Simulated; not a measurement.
Guessed and relaxed cells of Be3Te4

This trial cell of Be3Te4 was written down by chemical analogy (Pmn2_1, No. 31). Its size is a guess.

start.xyz

```xyz
14
Lattice="7.5500 0.0000 0.0000 0.0000 6.5400 0.0000 0.0000 0.0000 6.1700" Properties=species:S:1:pos:R:3 pbc="T T T"
Be    3.7750    5.5263    0.0000
Be    1.8875    2.1582    0.0000
Be    5.6625    2.1582    0.0000
Be    0.0000    1.0137    3.0850
Be    1.8875    4.3818    3.0850
Be    5.6625    4.3818    3.0850
Te    3.7750    1.1249    5.3370
Te    5.7002    2.1909    2.3137
Te    1.8498    2.1909    2.3137
Te    0.0000    5.4151    2.2521
Te    1.9252    4.3491    5.3987
Te    5.6247    4.3491    5.3987
Te    0.0000    0.9810    5.4296
Te    3.7750    5.5590    2.3446
```

Level of theory: DFT PBE, scalar-relativistic, plane waves, PAW. Cutoff 420 eV, Gaussian smearing, Γ-centred meshes. Cell and atoms relax first on a coarse mesh, the cell is then made exact in the group found at 0.06 to 0.08 Å, and last on a converged mesh; the steps can't lower the symmetry of their start. No spin polarisation.

end.xyz

```xyz
14
Lattice="6.7171 0.0000 0.0000 0.0000 7.4196 0.0000 0.0000 0.0000 6.8571" Properties=species:S:1:pos:R:3 pbc="T T T"
Be    3.3586    6.2676    0.1092
Be    1.6856    2.6000    0.0621
Be    5.0316    2.6000    0.0621
Be    0.0000    1.1519    3.5378
Be    1.6730    4.8195    3.4906
Be    5.0441    4.8195    3.4906
Te    3.3586    1.0649    5.9057
Te    5.0076    2.6066    2.5023
Te    1.7095    2.6066    2.5023
Te    0.0000    6.3546    2.4772
Te    1.6490    4.8130    5.9309
Te    5.0681    4.8130    5.9309
Te    0.0000    1.0656    5.9646
Te    3.3586    6.3539    2.5361
```

The symmetry stays Pmn2_1 (No. 31). The volume per atom grows by 12.2 %, from 21.8 to 24.4 Å³. The shortest distance goes from 2.30 Å (Be–Te) to 2.42 Å (Be–Te).

| Item | Value |
| --- | --- |
| Volume per atom | 24.41 Å³ |
| Density | 5.22 g/cm³ |
| Energy over the elements | −0.14 eV/atom |
| Gap on the 6×4×6 mesh of the 14-atom cell | 0 eV (a metal) |

Formation energies are uncorrected and refer to the elements' standard structures at the same level.

The last run used Gaussian smearing of 0.10 eV. Spin–orbit coupling, which can matter for Te, is left out. The reference form of Te is held partly by dispersion forces, which this level lacks. Symmetry constrained the relaxation, so the result can be a saddle point. Another cell of the same search, in Pmm2, lies 66 meV/atom lower, so this cell isn't the stable form at this level.

Run times: 3 of the runs behind this (PBE cell relaxation; inputs of 14 atoms) needed 2.2 to 14 min of wall time each, on 1 to 4 threads of AMD EPYC 7R43 (Zen 3). Launch command of the longest: `dft run input.yaml --threads 1 --pin off --max-ram 2560MiB --backend cpu --events-out ev --progress --plain --runs-dir out`. The hosts were shared, so the times are rough. The program was a development build.
